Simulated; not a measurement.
Ga started on a K site in cubic perovskite KTaO3, 40 atoms, charge +1

All numbers come from an electronic-structure code (PAW, plane waves, no spin–orbit coupling) at the single k point (¼, ¼, ¼) without its symmetry partners. The atoms were relaxed with PBEsol in a fixed cell; other functionals are single points on those atoms unless said otherwise. The valence top and gap of the host come from its small cell on a dense mesh, with the band extrema sought between the mesh points, lined up by the mean potential, PBEsol gap 2.13 eV, HSE06 gap 3.59 eV. The charge correction uses an assumed dielectric constant of 200.

Cell: a = 7.971 Å, b = 7.971 Å, c = 7.971 Å, α = 90.00°, β = 90.00°, γ = 90.00°.

Nearest atoms after relaxation, from the placed atom (for vacancies from the middle of the vacant sites): O at 2.10 Å, O at 2.10 Å, O at 2.13 Å, O at 2.14 Å, O at 2.98 Å, O at 3.00 Å, O at 3.01 Å, O at 3.03 Å.

Chemical potentials μ are those of reference phases of the elements at zero temperature by the same functional (the usual solids, diamond for C, grey Sn, and the molecules H2, N2, O2, F2, Cl2, Br2 and S8).

```
functional  E(defect) − E(host) − Σ nμ + q·E_VBM (eV)  monopole (eV)  alignment (eV)  formation energy at E_F = VBM (eV)  moment (μB)              wall time, shared host
    PBEsol                                       1.81           0.01            0.02                                1.84          1.0  9.4 s on NVIDIA GB200 (relaxation)
```

Problem. Estimate the formation energy and moment that HSE06 gives on these atoms.

Solution. 0.72 eV at E_F = VBM (0.69 eV before the monopole term 0.01 eV and the alignment 0.02 eV), moment 1.0 μB.

Problem. How does the monopole term follow by hand for this cubic cell?

Solution. q²·α·e²/(4πε₀)/(2εL) with the Madelung constant α = 2.837 and e²/4πε₀ = 14.40 eV·Å: 1 × 2.837 × 14.40 / (2 × 200 × 7.971) = 0.01 eV.

HSE06 one-electron levels near the gap (the ten most localised at most), from the host's valence top, not corrected for the charge's images:

| level (eV) | spin | filling | atoms sharing it | element of the atom with most weight |
| --- | --- | --- | --- | --- |
| -0.05 | up | 1.00 | 8.6 | O |
| -0.03 | down | 1.00 | 8.7 | O |
| 1.52 | up | 1.00 | 3.3 | Ga |
| 3.68 | down | 0.00 | 4.2 | Ga |

All elements are taken at their own reference at once; growth conditions shift these energies, within the limits that competing phases set.

The ideal cubic host may itself distort, and that gain is in these energies.

One k point and a cell of this size can leave errors of several tenths of an eV in such numbers.
